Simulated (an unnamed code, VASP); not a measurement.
**Two plane-wave programs on TiTe**

```xyz
2
Lattice="0.0000 3.0501 3.0501 3.0501 0.0000 3.0501 3.0501 3.0501 0.0000" Properties=species:S:1:pos:R:3 pbc="T T T"
Ti    3.0501    3.0501    3.0501
Te    0.0000    0.0000    0.0000
```

The cell comes from a database or a generator and needn't be the stable form of this composition.

Alike in both runs: task single point; functional r2SCAN; k mesh 8 × 8 × 8; occupations fermi-dirac, width 0.05 eV; no spin polarisation; Hubbard terms Ti d U = 8 eV.

```csv
,VASP,unnamed code
version,VASP 6.6.1,unnamed code
potentials or method,"VASP PAW PBE potentials, release 64 (Ti_sv, Te)",unnamed-code PAW
plane-wave cutoff (eV),520,500
valence electrons in the cell,18,28
```

|  | VASP | unnamed code | unnamed code less VASP |
| --- | --- | --- | --- |
| gap on the k mesh at the Fermi level (eV) | none | none | - |
| pressure (GPa) | -8.0 | -4.6 | +3.38 |

The programs project onto different local orbitals, so the same U acts differently. A gap of «none» marks a metal or a gap that the smearing closes. The two sets of potentials don't hold the same shells in valence.

Caveats: U without spin polarisation on a metal has little footing; the U is typed as a test and isn't derived for this compound; the PAW data sets were made with another functional, which shifts forces and pressure a little (VASP); the PAW data sets come from PBE, with cores solved anew for the run's functional, which leaves a small shift of forces and pressure (unnamed code). The runs have no spin-orbit coupling, so splittings on Te are missing.

Cost of the runs:

|  | VASP | unnamed code |
| --- | --- | --- |
| wall time | not given | 6 s |
| run on | 1 core | 2 threads |
| processor | Intel Xeon Platinum 8259CL (Skylake/Cascade Lake) | Arm Neoverse V1 |
| launch command | `mpirun -np 1 vasp_std > vasp.out` | `dft run input.yaml --threads 2 --pin off --max-ram 5632MiB --backend cpu --events-out ev --progress --plain --runs-dir out` |

Each time is that of a single run on a shared host, so it is rough. A run may also have computed things that aren't shown. The unnamed code was a development build. These times show the scale of the cost.
